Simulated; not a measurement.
# Two states of SrNiO₂

```
Sr Ni O
1.0
     3.96268    0.00000    0.00000
     0.08793    3.53870    0.00000
     0.00000    0.00000   23.02916
Sr Ni O
2 2 4
Direct
  0.84675 0.82469 0.62237
  0.27690 0.75989 0.37693
  0.79800 0.28460 0.45626
  0.33001 0.29642 0.54412
  0.82568 0.31638 0.53878
  0.29141 0.27709 0.46144
  0.77976 0.27290 0.36910
  0.35821 0.32931 0.63090
```

The numbers come from plane-wave PAW DFT: PBE, dipole correction along c, 420 eV, 5×5×1 (shifted by 0.5, 0, 0 steps) k points, fermi-dirac occupations (width 0.1 eV). Nothing was relaxed.

State A: Ni3 down, Ni4 down (collinear spin). State B: Ni3 up, Ni4 down (collinear spin).

**Question.** Compare the two self-consistent states.

**Answer.** State A is lower by 7.5 meV an atom at zero smearing; in free energy at this smearing B lies +4.8 meV an atom from A. So small a gap isn't resolved on this mesh where a state is a metal.

| state | free energy (meV/atom) | largest moment in a small sphere (μB) | net moment (μB/cell) | gap on mesh (eV) | pressure (GPa) | largest force (eV/Å) |
| --- | --- | --- | --- | --- | --- | --- |
| A | 0.0 | 0.62 | 1.52 | metal | -3.1 | 0.99 |
| B | 4.8 | 0.52 | 0.03 | metal | -3.1 | 1.00 |

Origin: a slab in vacuum, so it need not be a known compound. Caveats: the exchange-correlation potential is rough where the density is thin; semilocal functionals often miss the gap of such magnets; the k mesh is coarse if the cell is a metal; stress is the mean over slab and vacuum.

Time and hardware: of two timed runs behind this (inputs of 8 atoms), the shorter needed 63 s of wall time and the longer 74 s, on one thread (processor not recorded). The program was a development build.
